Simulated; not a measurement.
**AlIn5As6 and its competing phases**

Method: DFT PBE, scalar-relativistic, plane waves, PAW. Settings: cutoff 420 eV, Γ-centred meshes spaced at most about 0.3 Å⁻¹, and about 0.25 Å⁻¹ or finer for metals (2π included), Gaussian smearing. No spin polarisation.

The zero of energy is the elements' standard structures at the same level; no fitted shifts are applied.

Temperature and zero-point effects are left out. The k mesh leaves some 4 meV/atom of noise in the energy of each metallic cell. The reference form of As is held partly by dispersion forces, which this level lacks.

The competitors are the elements and 3 reference phases of this chemical system (from databases or known types: AlAs, In3As, InAs), relaxed at the same level; other known phases may be missing.

The candidate was reached from: Al and In ordered on zinc blende sites.

```cif
data_structure
_symmetry_space_group_name_H-M 'P 1'
_symmetry_Int_Tables_number 1
_cell_length_a 4.3186
_cell_length_b 4.3186
_cell_length_c 21.1848
_cell_angle_alpha 90.000
_cell_angle_beta 90.000
_cell_angle_gamma 120.000
_cell_volume 342.17
loop_
_atom_site_label
_atom_site_type_symbol
_atom_site_fract_x
_atom_site_fract_y
_atom_site_fract_z
_atom_site_occupancy
Al1 Al 0.00000 0.00000 0.50019 1
In1 In 0.00000 0.00000 0.00006 1
In2 In 0.33333 0.66667 0.83024 1
In3 In 0.66667 0.33333 0.66065 1
In4 In 0.33333 0.66667 0.33982 1
In5 In 0.66667 0.33333 0.16988 1
As1 As 0.33333 0.66667 0.95641 1
As2 As 0.66667 0.33333 0.78668 1
As3 As 0.00000 0.00000 0.61708 1
As4 As 0.33333 0.66667 0.46678 1
As5 As 0.66667 0.33333 0.29599 1
As6 As 0.00000 0.00000 0.12623 1
```

Problem. Into what would it decompose?

Solution. Its formation energy is -0.269 eV/atom. The lowest competing mixture at this composition is this:

```tsv
phase	space group	source	share of atoms	ΔE_f (eV/atom)
AlAs	F-43m (No. 216)	COD	0.1667	-0.487
InAs	F-43m (No. 216)	Materials Project	0.8333	-0.244
```

The mixture lies at -0.285 eV/atom, and the candidate lies 16 meV/atom above it. The candidate matches no cell in the subsets of the Crystallography Open Database and the Materials Project at hand. Such a margin is small enough for a metastable phase. Whether it is a true minimum wasn't tested by phonons.
